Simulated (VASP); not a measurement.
Input of a VASP 6.6.1 run:

File INCAR:

```
SYSTEM = CaF2
  PREC = Accurate
  ENCUT = 520
  EDIFF = 1E-7
  ISMEAR = 1
  SIGMA = 0.15
  LREAL = .False.
  LASPH = .True.
  NELM = 100
  ALGO = Normal
  ISIF = 2
  LWAVE = .False.
  LCHARG = .False.
  GGA = PE
  NBANDS = 33
```

The input KPOINTS:

```
Automatic mesh
0
Gamma
  3 3 4
  0 0 0
```

The input POSCAR:

```
CaF2
1.0
    4.6294810000      1.0040330000     -0.4177960000
   -0.2885600000      5.3003580000     -0.5060750000
   -0.3193210000      0.3492020000      3.5129430000
Ca F
2 4
Direct
    0.0413785922      0.5722132238      0.7462946645
    0.5093221135      1.0000546750      0.8530076951
    0.7570736517      0.4177005574      0.1179734920
    0.7389544768      0.8678345227      0.4184359327
    0.3723085380      0.6984727013      0.2678809734
    0.1938354920      0.2294844332     -0.0865627402
```

Potentials or basis: VASP PAW PBE potentials, release 64 (Ca_sv, F).

The run is started by

```bash
$ cat potpaw_PBE.64/Ca_sv/POTCAR potpaw_PBE.64/F/POTCAR > POTCAR
$ mpirun -np 1 vasp_std > vasp.out
```

**Question.** Predict the largest force.

**Answer.** 4.848 eV/Å.

**Question.** What does it give for the band gap on the k mesh?

**Answer.** 4.37 eV, direct.

**Question.** Predict the pressure.

**Answer.** 18.2 GPa.

Stress tensor (GPa, compression positive):
```
 33.94 -19.81  -3.17
-19.81  19.83  -1.05
 -3.17  -1.05   0.92
```

Caveat: the k mesh is coarse (spacing up to 0.45 Å⁻¹), so the values aren't converged; so large a pressure means that the cell lies far from this level's equilibrium, or that cutoff or potentials fall short. A hybrid or GW would open this gap; PBE tends to underestimate it.

Timing: the PBE single point behind this (6 atoms in its input) needed 33 s on one MPI rank of Intel Xeon Platinum 8488C (Sapphire Rapids). The host was shared with other jobs.
